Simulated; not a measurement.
Free-standing sheet of NbSeS (a trial structure of the 1T type):

```xyz
3
Lattice="3.3907 0.0000 0.0000 -1.6954 2.9364 0.0000 0.0000 0.0000 32.0000" Properties=species:S:1:pos:R:3 pbc="T T F"
Nb    0.0000    0.0000   16.0719
S     0.0000    1.9576   17.5782
Se    1.6954    0.9788   14.3499
```

All numbers below come from an electronic-structure code, DFT PBE+D3(BJ), scalar-relativistic, plane waves, PAW. Settings: cutoff 420 eV, Γ-centred mesh 15×15×1 on the computed 3-atom cell, Gaussian smearing of 0.10 eV; no spin polarisation. No periodic images along c.

Without a field its gap is none (metal or semimetal).

**Question.** An external electric field is applied along +c with the atoms held. How do the gap, the energy and the largest force respond?

**Answer.**
```
field (V/Å) gap  ΔE (meV/cell) largest force (eV/Å)
      -0.20  none (metal or semimetal)          -10.6                 0.025
      +0.10  none (metal or semimetal)            0.9                 0.012
      +0.20  none (metal or semimetal)           -1.1                 0.025
      +0.35  none (metal or semimetal)           -9.5                 0.044
```

Spin polarisation was left out, and a magnetic state may lie lower.

Wall times with 3 atoms in the input: PBE+D3(BJ) single point (4 runs), 27 to 32 s each; PBE+D3(BJ) cell relaxation, 1.7 min. They ran on one thread (processor not recorded). The times give a sense of scale, and aren't a controlled comparison. The program was a development build.
